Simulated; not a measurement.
The cell is LaN in the zincblende structure; cell and atoms were relaxed with r2SCAN. The symmetry is F-43m (No. 216, cubic); a = 5.605 Å in the conventional setting, 22.01 Å³ an atom. La has 4 N at 2.43 Å; N has 4 La at 2.43 Å.

```cif
data_structure
_symmetry_space_group_name_H-M 'F-43m'
_symmetry_Int_Tables_number 216
_cell_length_a 5.6048
_cell_length_b 5.6048
_cell_length_c 5.6048
_cell_angle_alpha 90.000
_cell_angle_beta 90.000
_cell_angle_gamma 90.000
_cell_volume 176.07
loop_
_atom_site_label
_atom_site_type_symbol
_atom_site_symmetry_multiplicity
_atom_site_Wyckoff_symbol
_atom_site_fract_x
_atom_site_fract_y
_atom_site_fract_z
_atom_site_occupancy
La1 La 4 a 0.00000 0.00000 0.00000 1
N1 N 4 d 0.25000 0.25000 0.75000 1
```

4 runs of the program on this cell differ in the functional (and in the settings that go with it). Levels are in eV from each run's valence top; v1 is the last filled band, c1 the first empty one.

Run A, mean stress -4.7 GPa (compression positive):

| point | v4 | v3 | v2 | v1 | c1 | c2 |
| --- | --- | --- | --- | --- | --- | --- |
| Γ | -11.37 | -1.96 | -1.96 | -1.96 | 1.00 | 3.70 |
| X | -9.84 | -2.57 | 0.00 | 0.00 | 2.13 | 3.22 |
| U | -9.74 | -1.95 | -0.44 | -0.31 | 1.99 | 3.38 |
| L | -10.24 | -1.38 | -1.38 | -0.64 | 2.44 | 3.55 |

Run B, mean stress +0.4 GPa (compression positive):

| point | v4 | v3 | v2 | v1 | c1 | c2 |
| --- | --- | --- | --- | --- | --- | --- |
| Γ | -11.59 | -1.95 | -1.95 | -1.95 | 1.17 | 3.77 |
| X | -10.06 | -2.52 | 0.00 | 0.00 | 2.26 | 3.30 |
| U | -9.96 | -1.90 | -0.44 | -0.30 | 2.12 | 3.46 |
| L | -10.45 | -1.37 | -1.37 | -0.60 | 2.56 | 3.64 |

Run C, mean stress 0.0 GPa (compression positive):

| point | v4 | v3 | v2 | v1 | c1 | c2 |
| --- | --- | --- | --- | --- | --- | --- |
| Γ | -12.38 | -2.03 | -2.03 | -2.03 | 1.51 | 4.29 |
| X | -10.71 | -2.55 | 0.00 | 0.00 | 2.51 | 3.73 |
| U | -10.60 | -1.93 | -0.46 | -0.29 | 2.37 | 3.90 |
| L | -11.13 | -1.42 | -1.42 | -0.59 | 2.88 | 4.17 |

Run D, mean stress -0.5 GPa (compression positive):

| point | v4 | v3 | v2 | v1 | c1 | c2 |
| --- | --- | --- | --- | --- | --- | --- |
| Γ | -13.02 | -2.20 | -2.20 | -2.20 | 2.85 | 6.81 |
| X | -11.18 | -2.81 | 0.00 | 0.00 | 3.91 | 5.59 |
| U | -11.06 | -2.13 | -0.50 | -0.30 | 3.68 | 5.78 |
| L | -11.64 | -1.54 | -1.54 | -0.70 | 4.61 | 6.42 |

**Question.** Match the runs to LDA, PBE, r2SCAN, PBE0.

**Answer.** A is LDA, B is PBE, C is r2SCAN, D is PBE0. In order of the gap: LDA 1.00, PBE 1.17, r2SCAN 1.51, PBE0 2.85 eV. The stress vanishes for r2SCAN, which relaxed the cell.

(Calculated; spin-unpolarised; the phase may be known or hypothetical.)

Spin-orbit coupling is left out.

The stress of a hybrid is loosely converged in these runs.

The meshes of the hybrids are coarse, so their gaps aren't converged to the digits shown.

Wall time of the runs with 2 atoms in the input: LDA single point, 1.5 s; PBE band structure, 1.9 s; r2SCAN single point, 3.5 s; PBE relaxation, 5.8 s; r2SCAN relaxation, 8.4 s; PBE0 single point, 76 s. They ran on 2 threads of Arm Neoverse V1. Launch command: `dft run input.yaml --threads 2 --pin off --max-ram 2211MiB --backend cpu --events-out ev --progress --plain --runs-dir out`. The times give a sense of scale, and aren't a controlled comparison. The hosts were shared with other jobs. The program was a development build.
